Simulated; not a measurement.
**SnGeP₆: from a guess to a relaxed structure**

All numbers below come from an electronic-structure code, DFT PBE, scalar-relativistic, plane waves, PAW. Cutoff 420 eV, Gaussian smearing, Γ-centred meshes. Cell and atoms relax first on a coarse mesh, the cell is then made exact in the group found at 0.06 to 0.08 Å, and last on a converged mesh; the steps can't lower the symmetry of their start. No spin polarisation.

The guess for SnGeP₆ was proposed by analogy with related compounds (P-3m1, No. 164). Its size is a guess.

```cif
data_structure
_symmetry_space_group_name_H-M 'P-3m1'
_symmetry_Int_Tables_number 164
_cell_length_a 7.2500
_cell_length_b 7.2500
_cell_length_c 7.0000
_cell_angle_alpha 90.000
_cell_angle_beta 90.000
_cell_angle_gamma 120.000
_cell_volume 318.64
loop_
_atom_site_label
_atom_site_type_symbol
_atom_site_symmetry_multiplicity
_atom_site_Wyckoff_symbol
_atom_site_fract_x
_atom_site_fract_y
_atom_site_fract_z
_atom_site_occupancy
Sn1 Sn 2 d 0.33333 0.66667 0.86300 1
Ge1 Ge 2 d 0.33333 0.66667 0.41000 1
P1 P 6 i 0.15898 0.31797 0.56700 1
P2 P 6 i 0.68203 0.84102 0.06700 1
```

The zero of energy is the elements' standard structures at the same level; no fitted shifts are applied. The references include grey tin and black phosphorus.

**Question.** Where does the relaxation end?

**Answer.** The symmetry stays P-3m1 (No. 164). The volume per atom grows by 16.0 %, from 19.9 to 23.1 Å³. The shortest distance goes from 2.21 Å (P–P) to 2.17 Å (P–P). The ratio c/a of the conventional cell changes by a factor of 1.28. Conventional cell: a = 7.016 Å, c = 8.673 Å. Around Sn lie 3 P at 2.69 Å and 3 P at 3.17 Å; Ge has 3 P at 2.50 Å; P on its first site has 2 P at 2.23 Å and 1 Ge at 2.50 Å; around P on its second site lie 2 P at 2.17 Å and 1 Sn at 2.69 Å.

```xyz
16
Lattice="7.0158 0.0000 0.0000 -3.5079 6.0758 0.0000 0.0000 0.0000 8.6734" Properties=species:S:1:pos:R:3 pbc="T T T"
Sn    0.0000    4.0506    7.2251
Sn    3.5079    2.0253    1.4483
Ge    0.0000    4.0506    3.2237
Ge    3.5079    2.0253    5.4497
P     0.0000    2.0713    4.7452
P     1.7938    1.0357    3.9282
P     5.2219    1.0357    3.9282
P     1.7141    5.0402    4.7452
P     3.5079    4.0045    3.9282
P    -1.7141    5.0402    4.7452
P     1.7287    5.0486    0.3503
P     3.5079    4.0215    8.3231
P    -1.7287    5.0486    0.3503
P     0.0000    2.0544    0.3503
P     1.7791    1.0272    8.3231
P     5.2366    1.0272    8.3231
```

**Question.** Give its energy and gap.

**Answer.**

| Quantity | Value |
| --- | --- |
| Energy over the elements | +0.10 eV/atom |
| Gap on the 6×6×4 mesh of the 16-atom cell | 0 eV (a metal) |

It can't be a ground state, since the elements alone are lower.

The last run used Gaussian smearing of 0.10 eV. The reference form of P is held partly by dispersion forces, which this level lacks. Symmetry constrained the relaxation, so the result can be a saddle point. Another cell of the same search, in R3m, lies 113 meV/atom lower, so this cell isn't the stable form at this level.

Cost: 3 of the runs behind this (PBE cell relaxation; inputs of 8 to 16 atoms) took 2.7 to 8.1 min of wall time each, on one thread of Intel Xeon Platinum 8259CL (Skylake/Cascade Lake). Launch command: `dft run input.yaml --threads 1 --pin off --max-ram 2560MiB --backend cpu --events-out ev --progress --plain --runs-dir out`. The hosts were shared, and the program was a development build.
